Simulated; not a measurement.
Space group I4/mmm (No. 139). a = 6.321 Å, b = 6.321 Å, c = 12.625 Å, α = 90.00°, β = 90.00°, γ = 90.00°
| atom | site | symmetry | x | y | z |
| --- | --- | --- | --- | --- | --- |
| Sn | 4d | -4m2 | 0.0000 | 0.5000 | 0.2500 |
| Sn | 2a | 4/mmm | 0.0000 | 0.0000 | 0.0000 |
| Ge | 2b | 4/mmm | 0.5000 | 0.5000 | 0.0000 |
| Te | 4c | mmm. | 0.0000 | 0.5000 | 0.0000 |
| Te | 4e | 4mm | 0.0000 | 0.0000 | 0.2580 |

Equation of state of this Sn₃GeTe₄ structure (not necessarily the ground state), with shape and atoms relaxed at each volume where symmetry leaves them free. All numbers below come from an electronic-structure code, DFT PBE, scalar-relativistic, plane waves, PAW.

Cutoff 420 eV; k points 8×8×8 on the computed 8-atom cell (Γ-centred); Gaussian smearing, width 0.10 eV; no spin polarisation.

```tsv
V (Å³/atom)	E − E(largest V) (meV/atom)	P (GPa)	gap on mesh (eV)
27.747	39.98	7.11	0.00
28.693	4.75	4.87	0.00
29.639	-18.29	2.98	0.00
30.585	-30.97	1.36	0.02
31.531	-34.87	-0.01	0.02
32.477	-31.30	-1.17	0.00
33.422	-21.41	-2.16	0.00
34.684	0.00	-3.25	0.10
```

Fit a third-order Birch–Murnaghan equation, E = E0 + (9V0B0/16)·[(x − 1)³B0' + (x − 1)²(6 − 4x)] with x = (V0/V)^(2/3), to E(V).

V0 = 31.53 Å³/atom, B0 = 42 GPa, B0' = 4.4.

Spin-orbit coupling is left out, which matters for the bands of heavy elements.

The cell was found from a structure generator's guess, not taken from experiment.

One of the runs behind this, the PBE cell relaxation (8 atoms in its input), took 11 min on one thread of Intel Xeon at 2.5 GHz (Skylake/Cascade Lake), with a peak memory of 1.1 GiB. The command was `dft run input.yaml --threads 1 --pin off --max-ram 2560MiB --backend cpu --events-out ev --progress --plain --runs-dir out`. The host was shared, so the time is rough. The program was a development build.
